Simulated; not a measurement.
A strain series on PAs as a puckered monolayer with PBE; the unstrained cell is the r2SCAN minimum. The calculation is spin-unpolarised, and the structure need not be a phase that has been made.

Input of the unstrained run:
```yaml
crystal:
  lattice:
    - [4.7022615277, 0.0, 0.0]
    - [0.0, 3.4716101345, 0.0]
    - [0.0, 0.0, 28.0432856028]
  atoms:
    - { symbol: P, position: [0.0697904506, 0.0, 0.3764828975] }
    - { symbol: As, position: [0.4050044876, 0.5, 0.3804526581] }
    - { symbol: As, position: [0.5949955124, 0.5, 0.2970713763] }
    - { symbol: P, position: [0.9302095494, 0.0, 0.3010411369] }
  periodic: [true, true, false]
kpoints:
  mp_grid: { grid: [6, 8, 1] }
  band_path:
    path: [[0.0, 0.0, 0.0], [0.5, 0.0, 0.0], [0.5, 0.5, 0.0], [0.0, 0.5, 0.0]]
    npoints: 1
hamiltonian:
  xc: pbe
scf:
  occupations: { method: fermi_dirac, width: 0.02 }
  n_extra_bands: 5
output:
  forces: true
  stress: true
  eigenvalues: true
```

Its main results, and the levels near the gap at the points of the path (eV from the Fermi energy, bands numbered from 0, names kept under strain):
```
Crystal: 4 atoms, lattice volume = 457.790 Å³
Basis set: ecut = 420 eV, 8909 PW (Γ)
Symmetry: 4 space group operations
Space group: P2/m (ITA 10)
k-points: 20 of 48
Free energy (F): -11223.402262 eV
Fermi energy:    -4.412828 eV
--- Forces (eV/Å), atoms counted from 1 ---
  atom   1  P     -0.26124      0.00000      0.12772
  atom   2  As      0.24180      0.00000      0.22208
  atom   3  As    -0.24180      0.00000    -0.22208
  atom   4  P       0.26124      0.00000    -0.12772
--- 2D stress c σ (N/m, compression-positive) ---
        0.997275       0.000000       0.000000
        0.000000       0.920174       0.000000
        0.000000       0.000000       0.000000
  P = ½ c Tr σ = 0.9587 N/m
```
```tsv
point	band_17	band_18	band_19	band_20	band_21	band_22
Γ	-1.956	-1.810	-0.481	0.481	1.383	2.115
X	-2.376	-1.573	-1.204	1.221	1.597	2.812
S	-4.595	-1.669	-1.532	1.917	2.175	3.573
Y	-2.802	-2.461	-2.030	0.772	0.935	1.645
```

Another run changes these blocks:
```yaml
crystal:
  lattice:
    - [4.7022615277, 0.0235113076, 0.0]
    - [0.0173580507, 3.4716101345, 0.0]
    - [0.0, 0.0, 28.0432856028]
  atoms:
    - { symbol: P, position: [0.0697904569, 0.0016948171, 0.3764812934] }
    - { symbol: As, position: [0.4050195505, 0.4979477644, 0.3804505669] }
    - { symbol: As, position: [0.5949804495, 0.5020522356, 0.2970734675] }
    - { symbol: P, position: [0.9302095431, -0.0016948171, 0.301042741] }
  periodic: [true, true, false]
output:
  forces: true
  stress: true
  eigenvalues: true
  write_density: true
  write_potential: true
  elf: true
  volumetric_format: npy
```

```
Crystal: 4 atoms, lattice volume = 457.779 Å³
Basis set: ecut = 420 eV, 8931 PW (Γ)
Symmetry: 2 space group operations
Space group: P-1 (ITA 2)
k-points: 26 of 48
Free energy (F): -11223.401269 eV
Fermi energy:    -4.412435 eV
--- Forces (eV/Å), atoms counted from 1 ---
  atom   1  P     -0.26119      0.00722      0.12789
  atom   2  As      0.24148    -0.00740      0.22251
  atom   3  As    -0.24148      0.00740    -0.22251
  atom   4  P       0.26119    -0.00722    -0.12789
--- 2D stress c σ (N/m, compression-positive) ---
        1.002923      -0.205129       0.000000
       -0.205129       0.921348       0.000000
        0.000000       0.000000       0.000000
  P = ½ c Tr σ = 0.9621 N/m
```
```tsv
point	band_17	band_18	band_19	band_20	band_21	band_22
Γ	-1.957	-1.810	-0.481	0.481	1.383	2.110
X	-2.377	-1.572	-1.203	1.220	1.597	2.812
S	-4.594	-1.678	-1.523	1.916	2.174	3.560
Y	-2.802	-2.461	-2.031	0.772	0.933	1.647
```

Q: Which strain is this, and what did it do?

A: Xy shear, engineering strain (angle) +1.0 %, atoms relaxed again. PBE: the gap goes from 0.962 to 0.961 eV (-0.001 eV).

Another run changes these blocks:
```yaml
crystal:
  lattice:
    - [4.5141710666, 0.0, 0.0]
    - [0.0, 3.3327457291, 0.0]
    - [0.0, 0.0, 28.0432856028]
  atoms:
    - { symbol: P, position: [0.061652569, 0.0, 0.376826331] }
    - { symbol: As, position: [0.4136491891, 0.5, 0.3812350142] }
    - { symbol: As, position: [0.5863508109, 0.5, 0.2962890202] }
    - { symbol: P, position: [0.938347431, 0.0, 0.3006977034] }
  periodic: [true, true, false]
kpoints:
  mp_grid: { grid: [6, 8, 1] }
  band_path:
    path:
      - [0.0, 0.0, 0.0]
      - [0.5, 0.0, 0.0]
      - [0.5, 0.5, 0.0]
      - [0.0, 0.5, 0.0]
      - [0.372396, 0.0, 0.0]
    npoints: 1
```

```
Crystal: 4 atoms, lattice volume = 421.900 Å³
Basis set: ecut = 420 eV, 8325 PW (Γ)
Symmetry: 4 space group operations
Space group: P2/m (ITA 10)
k-points: 20 of 48
Free energy (F): -11223.246739 eV
Fermi energy:    -4.442965 eV
--- Forces (eV/Å), atoms counted from 1 ---
  atom   1  P     -0.33569      0.00000      0.11999
  atom   2  As      0.32121      0.00000      0.23031
  atom   3  As    -0.32121      0.00000    -0.23031
  atom   4  P       0.33569      0.00000    -0.11999
--- 2D stress c σ (N/m, compression-positive) ---
        3.265604       0.000000       0.000000
        0.000000       6.035186       0.000000
        0.000000       0.000000       0.000000
  P = ½ c Tr σ = 4.6504 N/m
```
```tsv
point	band_17	band_18	band_19	band_20	band_21	band_22
Γ	-2.278	-1.296	-0.271	0.257	2.008	3.005
X	-1.790	-1.030	-0.701	1.886	2.304	2.859
S	-4.655	-1.740	-1.527	2.061	2.427	4.179
Y	-2.650	-2.417	-1.898	0.895	1.013	1.509
(0.372,0,0)	-2.082	-1.613	-0.207	1.728	1.949	2.726
```

Q: Which strain is this, and what did it do?

A: In-plane biaxial -4.0 %, atoms relaxed again. PBE: the gap goes from 0.962 to 0.463 eV (-0.499 eV); it turns from direct (Γ) to indirect (Γ–X (0.74) → Γ).

Uniaxial -5.0 % along x, other directions held. The input changes in these blocks:
```yaml
crystal:
  lattice:
    - [4.4671484513, 0.0, 0.0]
    - [0.0, 3.4716101345, 0.0]
    - [0.0, 0.0, 28.0432856028]
  atoms:
    - { symbol: P, position: [0.0621980358, 0.0, 0.3768040605] }
    - { symbol: As, position: [0.4132909609, 0.5, 0.381111599] }
    - { symbol: As, position: [0.5867090391, 0.5, 0.2964124354] }
    - { symbol: P, position: [0.9378019642, 0.0, 0.3007199739] }
  periodic: [true, true, false]
kpoints:
  mp_grid: { grid: [6, 8, 1] }
  band_path:
    path:
      - [0.0, 0.0, 0.0]
      - [0.5, 0.0, 0.0]
      - [0.5, 0.5, 0.0]
      - [0.0, 0.5, 0.0]
      - [0.359375, 0.0, 0.0]
    npoints: 1
```

```
Crystal: 4 atoms, lattice volume = 434.901 Å³
Basis set: ecut = 420 eV, 8501 PW (Γ)
Symmetry: 4 space group operations
Space group: P2/m (ITA 10)
k-points: 20 of 48
Free energy (F): -11223.370682 eV
Fermi energy:    -4.312830 eV
--- Forces (eV/Å), atoms counted from 1 ---
  atom   1  P     -0.29035      0.00000      0.12844
  atom   2  As      0.27881      0.00000      0.23308
  atom   3  As    -0.27881      0.00000    -0.23308
  atom   4  P       0.29035      0.00000    -0.12844
--- 2D stress c σ (N/m, compression-positive) ---
        2.251865       0.000000       0.000000
        0.000000       2.129503       0.000000
        0.000000       0.000000       0.000000
  P = ½ c Tr σ = 2.1907 N/m
```
```tsv
point	band_17	band_18	band_19	band_20	band_21	band_22
Γ	-2.168	-1.866	-0.392	0.310	1.370	2.269
X	-2.376	-1.284	-0.890	1.262	1.701	2.710
S	-4.690	-1.897	-1.708	1.935	2.325	4.136
Y	-2.704	-2.581	-2.011	0.889	1.046	1.449
(0.359,0,0)	-2.328	-2.159	-0.286	0.987	1.580	2.345
```

PBE: the gap goes from 0.962 to 0.596 eV (-0.366 eV); it turns from direct (Γ) to indirect (Γ–X (0.72) → Γ).

Uniaxial +5.0 % along y, other directions held. The input changes in these blocks:
```yaml
crystal:
  lattice:
    - [4.7022615277, 0.0, 0.0]
    - [0.0, 3.6451906412, 0.0]
    - [0.0, 0.0, 28.0432856028]
  atoms:
    - { symbol: P, position: [0.0718879051, 0.0, 0.3763086312] }
    - { symbol: As, position: [0.4027666444, 0.5, 0.380123825] }
    - { symbol: As, position: [0.5972333556, 0.5, 0.2974002094] }
    - { symbol: P, position: [0.9281120949, 0.0, 0.3012154032] }
  periodic: [true, true, false]
kpoints:
  mp_grid: { grid: [6, 8, 1] }
  band_path:
    path:
      - [0.0, 0.0, 0.0]
      - [0.5, 0.0, 0.0]
      - [0.5, 0.5, 0.0]
      - [0.0, 0.5, 0.0]
      - [0.33724, 0.0, 0.0]
    npoints: 1
```

```
Crystal: 4 atoms, lattice volume = 480.680 Å³
Basis set: ecut = 420 eV, 9335 PW (Γ)
Symmetry: 4 space group operations
Space group: P2/m (ITA 10)
k-points: 20 of 48
Free energy (F): -11223.339451 eV
Fermi energy:    -4.504233 eV
--- Forces (eV/Å), atoms counted from 1 ---
  atom   1  P     -0.19927      0.00000      0.13397
  atom   2  As      0.17671      0.00000      0.22403
  atom   3  As    -0.17671      0.00000    -0.22403
  atom   4  P       0.19927      0.00000    -0.13397
--- 2D stress c σ (N/m, compression-positive) ---
        0.007623       0.000000       0.000000
        0.000000      -2.581181       0.000000
        0.000000       0.000000       0.000000
  P = ½ c Tr σ = -1.2868 N/m
```
```tsv
point	band_17	band_18	band_19	band_20	band_21	band_22
Γ	-2.105	-1.591	-0.450	0.815	0.941	1.518
X	-2.710	-1.675	-1.277	0.818	1.150	2.548
S	-4.376	-1.545	-1.441	2.017	2.272	3.549
Y	-2.646	-2.380	-1.924	0.929	1.141	1.821
(0.337,0,0)	-2.448	-2.112	-0.574	0.463	1.213	2.293
```

PBE: the gap goes from 0.962 to 0.913 eV (-0.049 eV); it turns from direct (Γ) to indirect (Γ → Γ–X (0.67)).

Spin-orbit coupling is left out.

Timing: 5 timed runs behind this (PBE single point; inputs of 4 atoms) took 4 to 5.7 s of wall time each (median 4 s), on 4 threads of Arm Neoverse V2. Launch command: `dft run input.yaml --threads 4 --pin off --max-ram 5529MiB --backend cpu --events-out ev --progress --plain --runs-dir out`. The hosts were shared with other jobs. The program was a development build.
